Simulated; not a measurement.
ScAl3: phonon entropy and phonon heat capacity against temperature

All results are calculated. Harmonic vibrational free energy, entropy and heat capacity at constant volume, per atom, from the force constants of a q mesh, imaginary modes left out; plane waves with PAW datasets, Gamma-centred k mesh.

Structure of every row (space group P6_3/mmc, No. 194):
```
CELL_PARAMETERS angstrom
5.87560 0.00000 0.00000
-2.93780 5.08840 0.00000
0.00000 0.00000 4.68050
ATOMIC_POSITIONS crystal
Sc 0.66667 0.33333 0.25000
Sc 0.33333 0.66667 0.75000
Al 0.84164 0.15836 0.75000
Al 0.31671 0.15836 0.75000
Al 0.84164 0.68329 0.75000
Al 0.15836 0.84164 0.25000
Al 0.68329 0.84164 0.25000
Al 0.15836 0.31671 0.25000
```

Settings of every row: functional PBE; dispersion none; spin none; wave cutoff 420 eV; k mesh 6x6x8; occupations fermi dirac; smearing width 0.15 eV; pressure 0 GPa; phonon method linear response; q mesh 1x1x2.

Limits: coarse q mesh; metal sensitive to the k mesh; the cell comes from a prototype or a list of computed structures and needn't be the stable phase.

```csv
row,temperature (K),phonon entropy (kB/atom),phonon heat capacity (kB/atom),phonon free energy (meV/atom)
1,200,2.014,2.392,28.7
2,300,3.054,2.704,6.7
3,400,3.851,2.828,-23.2
4,500,4.489,2.888,-59.3
5,600,5.019,2.922,-100.3
6,700,5.471,2.942,-145.5
7,800,5.865,2.955,-194.4
8,900,6.213,2.965,-246.5
9,1000,?,?,?
```

Question: what phonon entropy and phonon heat capacity should row 9 give?

Worked fit of phonon entropy. Entropy rises as the heat capacity times the change of ln T, so take t = ln(T / 300 K). The shown rows have t = -0.4055, 0, 0.2877, 0.5108, 0.6931, 0.8473, 0.9808, 1.0986. Least squares give phonon entropy = 3.0682 + 2.68564 × t + 0.16867 × t² kB/atom; a straight line predicts inner rows, each left out in turn, worse (root mean square 0.036 against 0.01 kB/atom). The rows lie off it by 0.007, -0.014, -0.004, 0.005, 0.008, 0.006, 0.000, -0.009 (root mean square 0.0076 kB/atom), a smooth pattern that one more power would take up: the form is only approximate. The slope at t = 0, 2.69 kB/atom, estimates the heat capacity at 300 K. The withheld row has t = 1.204, so the fit gives 3.0682 + 2.68564 × (1.204) + 0.16867 × (1.204)² = 6.546 kB/atom.

The calculation gave 6.526 kB/atom. The fit lies 0.020 kB/atom (0.44 % of the column's range) above it; its largest miss of a shown row is 0.014 kB/atom. This row lies beyond the range of the fit.

Worked fit of phonon heat capacity. At high temperature a harmonic heat capacity falls short of its limit by a term in 1/T², so take t = (100 K / T)². The shown rows have t = 0.25, 0.11111, 0.0625, 0.04, 0.02778, 0.02041, 0.01562, 0.01235. Least squares give phonon heat capacity = 2.9994 − 2.8451 × t + 1.662 × t² kB/atom; a straight line predicts inner rows, each left out in turn, worse (root mean square 0.0092 against 0.00037 kB/atom). All shown rows lie on it to the printed digit. The constant, 2.9994 kB/atom, is to be held against the harmonic limit of 3 k_B an atom. The withheld row has t = 0.01, so the fit gives 2.9994 − 2.8451 × (0.01) + 1.662 × (0.01)² = 2.971 kB/atom.

The calculation gave 2.971 kB/atom. The fit meets it to the printed digit. This row lies beyond the range of the fit.

The other values of row 9: phonon free energy -301.4 meV/atom.

Time and hardware: a run of the PBE phonon calculation behind this took 5.2 min (wall time) on one thread of Intel Xeon Platinum 8259CL (Skylake/Cascade Lake), with a peak memory of 1.3 GiB. Launch command: `dft run input.yaml --threads 1 --pin off --max-ram 2560MiB --backend cpu --events-out ev --progress --plain --runs-dir out`. The host was shared, so the time is rough. The program was a development build.
